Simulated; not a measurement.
## A trial form of Mg7Te

Method: DFT PBE, scalar-relativistic, plane waves, PAW. Cutoff 420 eV, Gaussian smearing, Γ-centred meshes. Cell and atoms relax first on a coarse mesh, the cell is then made exact in the group found at 0.06 to 0.08 Å, and last on a converged mesh; the steps can't lower the symmetry of their start. No spin polarisation.

This trial cell of Mg7Te was written down by chemical analogy (Fm-3m, No. 225). Its size is a guess.

```yaml
crystal:
  lattice:
    - [0.00000, 4.18500, 4.18500]
    - [4.18500, 0.00000, 4.18500]
    - [4.18500, 4.18500, 0.00000]
  atoms:
    - { symbol: Mg, position: [0.50000, 0.00000, 0.00000] }
    - { symbol: Mg, position: [0.00000, 0.00000, 0.50000] }
    - { symbol: Mg, position: [0.00000, 0.50000, 0.00000] }
    - { symbol: Mg, position: [0.00000, 0.50000, 0.50000] }
    - { symbol: Mg, position: [0.50000, 0.50000, 0.00000] }
    - { symbol: Mg, position: [0.50000, 0.00000, 0.50000] }
    - { symbol: Mg, position: [0.50000, 0.50000, 0.50000] }
    - { symbol: Te, position: [0.00000, 0.00000, 0.00000] }
```

Formation energies are uncorrected and refer to the elements' standard structures at the same level.

Task: What does it relax into?

Result: The symmetry stays Fm-3m (No. 225). The volume per atom grows by 28.7 %, from 18.3 to 23.6 Å³. The shortest distance goes from 2.96 Å (Mg–Te and Mg–Mg) to 3.22 Å (Mg–Te and Mg–Mg). Conventional cell: a = 9.105 Å. Around Mg on a site of symmetry mmm lie 10 Mg at 3.22 Å and 2 Te at 3.22 Å; Mg on a site of symmetry m-3m has 12 Mg at 3.22 Å; around Te lie 12 Mg at 3.22 Å.

Space group Fm-3m (No. 225). a = 9.105 Å, b = 9.105 Å, c = 9.105 Å, α = 90.00°, β = 90.00°, γ = 90.00°
```
atom  site  symmetry       x       y       z
  Mg   24d      m.mm  0.0000  0.7500  0.7500
  Mg    4b      m-3m  0.5000  0.0000  0.0000
  Te    4a      m-3m  0.0000  0.0000  0.0000
```

Task: How does it come out in energy, and is it a metal?

Result:

- Formation energy: −0.12 eV/atom
- Gap on the 6×6×6 mesh of the 8-atom cell: 0 eV (a metal)

A negative formation energy is needed for stability but isn't enough: competing phases decide.

The last run used Gaussian smearing of 0.10 eV. Spin–orbit coupling, which can matter for Te, is left out. The reference form of Te is held partly by dispersion forces, which this level lacks. Symmetry constrained the relaxation, so the result can be a saddle point.

Timing: of two of the runs behind this (PBE cell relaxation; inputs of 8 atoms), the shorter needed 10 s of wall time and the longer 13 s, on one thread of Intel Xeon 6975P-C (Granite Rapids). Launch command: `dft run input.yaml --threads 1 --pin off --max-ram 2560MiB --backend cpu --events-out ev --progress --plain --runs-dir out`. The hosts were shared, and the program was a development build.
